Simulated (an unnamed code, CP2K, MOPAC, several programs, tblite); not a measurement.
Energy against volume for KH built on the zincblende prototype, at fixed shape and fractional coordinates, computed by several methods (PBE and r2SCAN, where shown, with plane waves in the unnamed code); the cell shown is that of r2SCAN. Space group F-43m (No. 216), cubic; conventional cell a = 6.208 Å, 29.91 Å³ an atom. Around K lie 4 H at 2.69 Å; around H lie 4 K at 2.69 Å. Simulation only: spin-unpolarised, and no claim that this is the phase found in nature. Energies count from each curve's lowest point; fits are third-order Birch-Murnaghan.

```
CELL_PARAMETERS angstrom
0.00000 3.10423 3.10423
3.10423 0.00000 3.10423
3.10423 3.10423 0.00000
ATOMIC_POSITIONS crystal
K 0.00000 0.00000 0.00000
H 0.25000 0.25000 0.25000
```

r2SCAN, on the shape of its own relaxed cell:
```
V (Å³/atom)  E (meV/atom)
     28.118          3.28
     29.016          0.67
     29.913          0.00
     30.810          1.02
     31.708          3.51
```
V₀ = 29.80 Å³ an atom and B₀ = 10 GPa.

light PBE (260 eV and a coarse mesh), on the shape of the cell shown:
```tsv
V (Å³/atom)	E (meV/atom)
27.520	7.41
28.717	0.72
29.913	0.96
31.110	0.00
32.306	5.54
33.503	9.78
```
The points scatter about the fit by more than 0.3 meV an atom, since at so low a cutoff the number of plane waves jumps with the volume, so no fit is quoted.

Q: PM7 (MOPAC), on the shape of the cell shown, as a cluster of 64 atoms at the zone centre, gives

| V (Å³/atom) | E (meV/atom) |
| --- | --- |
| 26.324 | 16.10 |
| 28.118 | 0.00 |
| 29.913 | 8.20 |
| 31.708 | 33.84 |
| 33.503 | 74.17 |

What equilibrium volume and bulk modulus follow?

A: V₀ = 28.35 Å³ an atom and B₀ = 32 GPa.

Q: PBE/DZVP (CP2K), on the shape of the cell shown, gives
```csv
V (Å³/atom),E (meV/atom)
26.324,4.23
28.118,0.00
29.913,4.56
31.708,15.77
33.503,32.01
```
What equilibrium volume and bulk modulus follow?

A: V₀ = 28.00 Å³ an atom and B₀ = 12 GPa.

GFN2-xTB (tblite), on the shape of the cell shown, as a cluster of 64 atoms at the zone centre:

| V (Å³/atom) | E (meV/atom) |
| --- | --- |
| 26.324 | 0.00 |
| 28.118 | 24.95 |
| 29.913 | 37.34 |
| 31.708 | 31.24 |
| 33.503 | 23.31 |

The points scatter about the fit by more than 0.3 meV an atom, so no fit is quoted.

Wall time of the runs, where recorded: PBE single point in the unnamed code (6 runs, 2 atoms), 0.29 to 0.38 s each on 2 threads; r2SCAN single point in the unnamed code (5 runs, 2 atoms), 1.6 to 1.9 s each on 2 threads. They ran on Arm Neoverse V1. The hosts were shared, so the times are rough. The unnamed code was a development build.
